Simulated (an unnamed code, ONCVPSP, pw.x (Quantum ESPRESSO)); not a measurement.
# From atom to crystal: ONCV potential for Zr

```json
{
  "Element": "zirconium (Zr)",
  "Generator": "ONCVPSP 4.0.1",
  "Type": "optimised norm-conserving Vanderbilt (ONCV)",
  "Functional": "PBE",
  "Relativity": "scalar-relativistic",
  "Frozen core": "[Ar] 3d10",
  "Valence charge": "12",
  "Reference configuration": "4s2 4p6 4d2 (charge +2)",
  "Partial waves": "4s: rc 1.45 bohr, ncon 3, nbas 7, qcut 7.2 1/bohr, 2 projectors, debl 2.9 Ha; 4p: rc 2.00 bohr, ncon 4, nbas 7, qcut 5.7 1/bohr, 2 projectors, debl 1.1 Ha; 4d: rc 2.20 bohr, ncon 4, nbas 9, qcut 6.5 1/bohr, 2 projectors, debl 1.4 Ha",
  "Local potential": "polynomial inside 1.10 bohr (lpopt 5, dvloc0 0 Ha)",
  "Core correction": "none"
}
```

In the p channel the program set the typed energies aside and used -1.724, 0.250 Ha.

Crystal test: fcc Zr in pw.x 7.5, no spin, 13³ k-points, Fermi–Dirac smearing 0.01 Ry, cutoffs 55/220 Ry. The reference is all-electron LAPW (unnamed code) with the same functional, mesh and smearing; V0 and B0 come from Birch–Murnaghan fits to the pressures at five volumes. Errors are pseudo minus all-electron; Δ is the rms difference of the E(V) curves that follow from these fits, minima aligned, over ±6 % about the mean V0. Mesh and smearing are coarse, so the numbers serve the comparison and aren't converged zero-temperature values; the lattice is a test structure that the element need not adopt.

| V (Å³/atom) | P all-electron (GPa) | P pseudo (GPa) |
| --- | --- | --- |
| 22.068 | 5.32 | 5.29 |
| 22.648 | 2.68 | 2.66 |
| 23.229 | 0.31 | 0.29 |
| 23.810 | -1.83 | -1.84 |
| 24.390 | -3.75 | -3.76 |

All-electron: a0 = 4.534 Å (V0 = 23.31 Å³/atom), B0 = 89.0 GPa.

Pseudopotential: mean pressure error (GPa): -0.02; a0 (Å): 4.534; a0 error (%): -0.01; B0 error (%): -0.1; Δ (meV/atom): 0.1.

Q: At the middle volume, how do free energy and pressure move when the wave cutoff is lowered (ecutrho kept at four times it)?

A:

| cutoff (Ry) | shift of F (meV/atom) | shift of P (GPa) |
| --- | --- | --- |
| 25 | +2052.5 | -44.46 |
| 33 | +382.5 | -13.38 |
| 44 | +16.9 | -1.20 |

The run at the middle volume (84 k-points, 10 iterations) took about 21 s on one core of a shared host (Intel(R) Xeon(R) Processor @ 2.60GHz, 24 threads, 32 GiB, load 7).
